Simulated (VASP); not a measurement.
MgZn2O3: relaxation of cell and atoms with PBE

The system is MgZn2O3.

```xyz
6
Lattice="4.6717 0.0000 0.0000 -2.3359 4.0458 0.0000 0.0000 0.0000 3.6693" Properties=species:S:1:pos:R:3 pbc="T T T"
Mg    0.0000    0.0000    0.0000
Zn    0.0000    2.6972    0.0000
Zn    2.3359    1.3486    0.0000
O     2.3359    0.0000    1.8347
O     1.1679    2.0229    1.8347
O    -1.1679    2.0229    1.8347
```

The cell was built by a generator and needn't be a form met in nature.

* Program: VASP 6.6.1
* Task: relaxation of cell and atoms
* Functional: PBE
* Potentials or basis: VASP PAW PBE potentials, release 64 (Mg, Zn, O)
* Cutoff: 520 eV
* k mesh: 4 × 4 × 4
* Occupations: gaussian, width 0.15 eV
* Spin: no spin polarisation
* Further INCAR settings: PREC = Normal; ALGO = Fast; EDIFF = 0.0001; IBRION = 2; EDIFFG = -0.08; NSW = 24; ISIF = 3

The relaxed volume is 11.69 Å³/atom and the relaxed cell is a = 5.335 Å, b = 5.335 Å, c = 2.847 Å, α = 90.00°, β = 90.00°, γ = 120.00°. The space group after relaxing (to 0.05 Å) is P6/mmm (No. 191), the energy gained by relaxing is 832.0 meV/atom and the ionic steps are 8. The pressure after relaxing is -0.5 GPa and the band gap on the k mesh is none (metal or under the smearing width).

Stress tensor (GPa, compression positive):
```
-0.17  0.00  0.00
 0.00 -0.17  0.00
 0.00  0.00 -1.05
```

The path:
```tsv
step	energy change (eV)	largest force (eV/Å)	pressure (GPa)	volume (Å³)
1	0.0000	0.0000	4.54	69.35
2	-3.5770	0.0000	-3.82	71.71
3	5.9574	0.0000	44.20	64.92
4	-4.9079	0.0000	-4.46	72.14
5	-4.9737	0.0000	-3.70	72.08
6	-4.9682	0.0000	-3.40	72.10
7	-4.9808	0.0000	4.05	68.98
8	-4.9920	0.0000	-0.47	70.16
```

Final structure:
```xyz
6
Lattice="5.3345 0.0000 0.0000 -2.6673 4.6198 0.0000 0.0000 0.0000 2.8470" Properties=species:S:1:pos:R:3 pbc="T T T"
Mg    0.0000    0.0000    2.8470
Zn    0.0000    3.0799    0.0000
Zn    2.6673    1.5399    2.8470
O     2.6673    0.0000    1.4235
O     1.3336    2.3099    1.4235
O    -1.3336    2.3099    1.4235
```

Levels at points of the mesh, in eV from the Fermi level:
```
           k point  band 20  band 21  band 22  band 23  band 24  band 25
(0.00, 0.00, 0.00)    -0.80    -0.80    -0.35    -0.35     3.17     5.84
(0.50, 0.00, 0.00)    -1.00    -0.84    -0.35     0.54     2.14     4.55
(0.00, 0.00, 0.50)    -0.66     0.06     0.06     1.44     3.47     3.62
(0.50, 0.00, 0.50)    -1.79    -1.30     0.03     2.23     2.88     5.13
```

Run time: 39 s on 1 thread of Intel(R) Xeon(R) 6975P-C (Granite Rapids), with other jobs on the host, peak memory 0.15 GiB.

Caveat: the k mesh is coarse (spacing up to 0.43 Å⁻¹), so the values aren't converged; the relaxation stopped at a loose force limit of 0.08 eV/Å, so its end isn't a converged minimum.
